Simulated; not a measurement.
This log comes from an electronic-structure code, run on a 12-atom cell of Sr3CaF8 built on the fluorite structure (relaxed group Cmmm). It starts from a guessed cell.

The cell given to it:
```xyz
12
Lattice="4.0520 -5.7304 0.0000 4.0520 5.7304 0.0000 0.0000 0.0000 4.0520" Properties=species:S:1:pos:R:3 pbc="T T T"
Sr    2.0260    2.8652    0.0000
F     2.0260   -1.4326    2.0260
F     2.0260    1.4326    2.0260
Ca    4.0520    0.0000    2.0260
F     4.0520   -4.2978    0.0000
F     4.0520   -1.4326    0.0000
Sr    0.0000    0.0000    2.0260
F     4.0520    1.4326    0.0000
F     4.0520    4.2978    0.0000
Sr    2.0260   -2.8652    0.0000
F     6.0780   -1.4326    2.0260
F     6.0780    1.4326    2.0260
```

Abridged output:
```
Crystal: 12 atoms, lattice volume = 188.174 Å³
Basis set: ecut = 420 eV, 3699 PW (Γ)
Bands: 60, of which v1, the nominal top of the filled ones, is band 48 counted from 1 (47 counted from 0)
Symmetry: 8 space group operations
Space group: Cmmm (ITA 65)
k-points: 28 of 96
preconditioner: auto → Resta (q_TF=auto, 2.439 Å⁻¹)  ε∞=3.2  [insulator: Δε(μ)=6.949 eV  σ=0.020 eV  ℏωp=25.4 eV]
SCF 1 converged in 8 iterations: F = -18941.159356 eV  dr2 = 9.95e-8
relax step 1: F+E_penalty+E_count = -18941.15935637 eV  max|allowed force component| = 5.631e-1 eV/Å  Δτ_max = 0.0000 Å  P = +1.941 GPa  Ω = 188.174 Å³
SCF 2 converged in 7 iterations: F = -18941.207597 eV  dr2 = 1.03e-6
relax step 2: F+E_penalty+E_count = -18941.20759656 eV  max|allowed force component| = 4.785e-1 eV/Å  Δτ_max = 0.1340 Å  P = -1.105 GPa  Ω = 194.871 Å³
SCF 3 converged in 7 iterations: F = -18941.283671 eV  dr2 = 8.50e-8
relax step 3: F+E_penalty+E_count = -18941.28367079 eV  max|allowed force component| = 1.821e-2 eV/Å  Δτ_max = 0.0606 Å  P = -0.150 GPa  Ω = 192.424 Å³
SCF 4 converged in 5 iterations: F = -18941.285027 eV  dr2 = 3.40e-8
relax step 4: F+E_penalty+E_count = -18941.28502747 eV  max|allowed force component| = 2.516e-3 eV/Å  Δτ_max = 0.0027 Å  P = -0.029 GPa  Ω = 192.115 Å³
SCF 5 converged in 7 iterations: F = -18941.299011 eV  dr2 = 3.11e-11
relax step 5: F+E_penalty+E_count = -18941.29901125 eV  max|allowed force component| = 2.654e-3 eV/Å  Δτ_max = 0.0000 Å  P = +0.127 GPa  Ω = 192.115 Å³  (SCF on a basis re-selected at this cell)
SCF 6 converged in 5 iterations: F = -18941.298127 eV  dr2 = 3.91e-8
relax step 6: F+E_penalty+E_count = -18941.29812699 eV  max|allowed force component| = 1.440e-3 eV/Å  Δτ_max = 0.0007 Å  P = +0.002 GPa  Ω = 192.452 Å³
SCF 7 converged in 7 iterations: F = -18941.299043 eV  dr2 = 5.02e-11
relax step 7: F+E_penalty+E_count = -18941.29904275 eV  max|allowed force component| = 1.471e-3 eV/Å  Δτ_max = 0.0000 Å  P = +0.008 GPa  Ω = 192.452 Å³  (SCF on a basis re-selected at this cell)
SCF converged after 7 iterations
Free energy (F): -18941.299043 eV
Fermi energy:    6.392929 eV
--- Per-component energies (eV) ---
  E_band       = -646.532999
  E_kinetic    = 2673.698124
  E_local      = -7317.724810
  E_nonlocal   = 1256.761130
  E_hartree    = 2470.765351
  E_xc         = -1303.704969
  E_vxc        = -1485.785167
  E_paw        = -10546.379211
  E_vpaw       = -715.029950
  E_ewald      = -6174.731268
--- Forces (eV/Å), atoms counted from 1 ---
  atom   1  Sr      0.00000      0.00000      0.00000
  atom   2  F     -0.00007      0.00034      0.00000
  atom   3  F     -0.00007    -0.00034      0.00000
  atom   4  Ca      0.00000      0.00000      0.00000
  atom   5  F       0.00000    -0.00072      0.00000
  atom   6  F       0.00000      0.00147      0.00000
  atom   7  Sr      0.00000      0.00000      0.00000
  atom   8  F       0.00000    -0.00147      0.00000
  atom   9  F       0.00000      0.00072      0.00000
  atom  10  Sr      0.00000      0.00000      0.00000
  atom  11  F       0.00007      0.00034      0.00000
  atom  12  F       0.00007    -0.00034      0.00000
--- Stress (GPa, compression-positive) ---
        0.005982       0.000000       0.000000
        0.000000       0.013747       0.000000
        0.000000       0.000000       0.003447
  P = ⅓ Tr σ = 0.0077 GPa (0.077 kbar)
--- Relaxed structure (5 steps of the walk, 5 accepted, 2 SCFs on fresh bases) ---
  F+E_penalty+E_count = -18941.29904275 eV   max|allowed force component| = 1.471e-3 eV/Å
  cell:  # Å, volume = 192.4517 Å³
    - [4.076383, -5.777417, 0.000000]
    - [4.076383, 5.777417, 0.000000]
    - [0.000000, 0.000000, 4.085856]
  atoms:
    - { symbol: Sr, position: [0.000000, 0.500000, 0.000000] }
    - { symbol: F, position: [0.380542, 0.136366, 0.500000] }
    - { symbol: F, position: [0.136366, 0.380542, 0.500000] }
    - { symbol: Ca, position: [0.500000, 0.500000, 0.500000] }
    - { symbol: F, position: [0.874357, 0.125643, 0.000000] }
    - { symbol: F, position: [0.618803, 0.381197, 0.000000] }
    - { symbol: Sr, position: [0.000000, 0.000000, 0.500000] }
    - { symbol: F, position: [0.381197, 0.618803, 0.000000] }
    - { symbol: F, position: [0.125643, 0.874357, 0.000000] }
    - { symbol: Sr, position: [0.500000, 0.000000, 0.000000] }
    - { symbol: F, position: [0.863634, 0.619458, 0.500000] }
    - { symbol: F, position: [0.619458, 0.863634, 0.500000] }
```

Question: Which of these blocks stood in the input: relax, gw, phonons, dielectric, magnetization (spin_orbit)?

Answer: relax. The relax steps with a changing cell volume need the relax block with cell.

Question: Which k mesh was typed?

Answer: 4×4×6, Γ-centred. The answer isn't unique; the calculation gave this one.

Question: How were the bands filled?

Answer: With smearing of width σ = 0.02 eV (Fermi-Dirac in this run).

Question: Which functional?

Answer: PBE. The lines shown narrow the functional down without fixing it; this is the one that was run.

Question: It took 14 s on 1 × NVIDIA H100 80GB HBM3 with 2 threads of AMD EPYC 7R13 Processor (Zen 3) (shared host). What peak of host memory did it reach?

Answer: About 1.2 GiB.

Values at 0 K without nuclear motion; spin polarisation is off, and the phase may be a hypothetical one.
